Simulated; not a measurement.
input.yaml

```yaml
crystal:
  lattice:
    - [5.6561573407, 0.0, 0.0]
    - [-2.8280786704, 4.8983759449, 0.0]
    - [0.0, 0.0, 3.3445763559]
  atoms:
    - { symbol: Na, position: [1.0, 1.0, 0.0] }
    - { symbol: Na, position: [0.3333333333, 0.6666666667, 0.5] }
    - { symbol: Na, position: [0.6666666667, 0.3333333333, 0.5] }
hamiltonian:
  xc: lda
  pseudopotentials:
    kind: paw
    paw:
      Na: "pseudopotentials/Na.paw"
basis:
  ecutwfc: 420
  fft_grid_basis: typed
kpoints:
  mp_grid: { grid: [7, 7, 10], shift: [0, 0, 0] }
magnetization:
  spin_polarized: false
scf:
  occupations: { method: fermi_dirac, width: 0.1 }
  lower_state_search: "off"
output:
  stress: true
```

Terminal output

```
Warning: the record states the generating functional pbe (its physics header spells it `PBE`), which answers neither for hamiltonian.xc's functional nor for the lda family's — results may be inconsistent (PPs are generated against a specific XC)
Engine: dft, x86_64-unknown-linux-gnu
Pseudopotentials: kind: paw
Pseudopotential: Na, paw, valence charge 9, recommended cutoff 420 eV (normal) 
Functional definition: SPW92
  exchange = slater_x
  correlation = pw_c
Crystal: 3 atoms, lattice volume = 92.665 Å³
Basis set: ecut = 420 eV, 1823 PW (Γ)
Bands: 18, of which v1, the nominal top of the filled ones, is band 14 counted from 1 (13 counted from 0)
Symmetry: 24 space group operations
Space group: P6/mmm (ITA 191), of the structure as read, at distance tolerance 4.5e-5 Å
k-points: 48 of 490
Non-local potential: Na, projectors of the file, l = 0: 3, l = 1: 2, l = 2: 1
PAW form: soft (Blöchl's): semilocal exchange-correlation on the pseudo side does not see the compensation charge
PAW frozen core: Na, regenerated for the run's functional, and the local potential with it (the file was generated under x = pbe(κ = 0.804, μ = 0.2195149727645171), c = pbe(β = 0.06672455060314922))
PAW one-centre angular grid: Na, 110 points (default); XC on 64 Gauss nodes
Initial density: superposition of atomic densities (neutral atoms: chi_scale 0, normalization atom), corrected by the library's trained network
Initial wavefunctions: pseudopotential atomic-orbital guess
Functional: x = slater, c = lda
SCF iter   1: F=—  HF=-4399.796506 eV  |F-HF|=—  |Δ(HF+E_count)|=         —  Δρ=5.87e-3  dr2=1.30e-2  ethr=1.77e-3  ⟨swp⟩=4.3  Hψ=3686  notcnv=0
SCF iter   2: F=—  HF=-4399.784939 eV  |F-HF|=—  |Δ(HF+E_count)|=   1.16e-2  Δρ=1.69e-3  dr2=1.28e-3  ethr=4.82e-5  ⟨swp⟩=2.0  Hψ=1850  notcnv=0
SCF iter   3: F=—  HF=-4399.784522 eV  |F-HF|=—  |Δ(HF+E_count)|=   4.17e-4  Δρ=1.95e-4  dr2=2.28e-5  ethr=4.73e-6  ⟨swp⟩=2.1  Hψ=1488  notcnv=0
SCF iter   4: F=—  HF=-4399.784554 eV  |F-HF|=—  |Δ(HF+E_count)|=   3.17e-5  Δρ=6.92e-5  dr2=1.82e-6  ethr=8.43e-8  ⟨swp⟩=2.0  Hψ=1520  notcnv=0
iter 5 did not close the SCF: its close was put off for the readings that it lacked (scf_convergence_deferred on its scf_iter line)
SCF iter   5: F=-4399.784552 eV  HF=-4399.784552 eV  |F-HF|=4.21e-8  |Δ(HF+E_count)|=   1.39e-6  Δρ=8.55e-6  dr2=3.01e-8  ethr=6.75e-9  ⟨swp⟩=2.0  Hψ=1496  notcnv=0
SCF iter   6: F=-4399.784552 eV  HF=-4399.784552 eV  |F-HF|=5.32e-10  |Δ(HF+E_count)|=   2.21e-8  Δρ=1.46e-6  dr2=8.01e-10  ethr=1.12e-10  ⟨swp⟩=2.0  Hψ=3081  notcnv=0
SCF 1 converged in 6 iterations: F = -4399.784552 eV  dr2 = 8.01e-10
SCF converged after 6 iterations
Free energy (F): -4399.784552 eV
Harris-Foulkes:  -4399.784552 eV  (|F-HF|=5.32e-10)
Internal energy: -4399.733816 eV  (E = F + TS)
E sigma→0 (E₀):  -4399.759184 eV
Entropy (-TS):   -0.050736 eV (-16.912 meV/atom)
Fermi energy:    2.426950 eV
--- Per-component energies (eV) ---
  E_band       = -701.522277
  E_kinetic    = 361.383468
  E_local      = -4168.580837  (includes V_loc(G=0)·N_el)
  E_nonlocal   = 350.211045
  E_hartree    = 1511.716447
  E_xc         = -112.827941
  E_vxc        = -146.810322  (∫ρ·V_xc dr)
  E_paw        = -733.989461  (= ΣΔE_a)
  E_vpaw       = -121.156624  (= ΣTr[D̂ρ^β])
  E_aug_tail   = -0.000043  (compensation charges beyond the density's cutoff)
  E_ewald      = -1608.069165
  E_core_change = 0.422670  (= ΣΔE_core)
  E_smearing   = -0.050736  (= −TS)
  E_closure    = 0.000000  (closes the sum)
  Σ components = -4399.784552   (vs F -4399.784552, Δ=0.00e0)
--- Stress (GPa, compression-positive) ---
        0.818418       0.000000       0.000000
        0.000000       0.818418       0.000000
        0.000000       0.000000       1.009496
  P = ⅓ Tr σ = 0.8821 GPa (8.821 kbar)
```

The run behind this (3 atoms in its input) took 0.7 s on 2 threads (processor not recorded). The program was a development build.
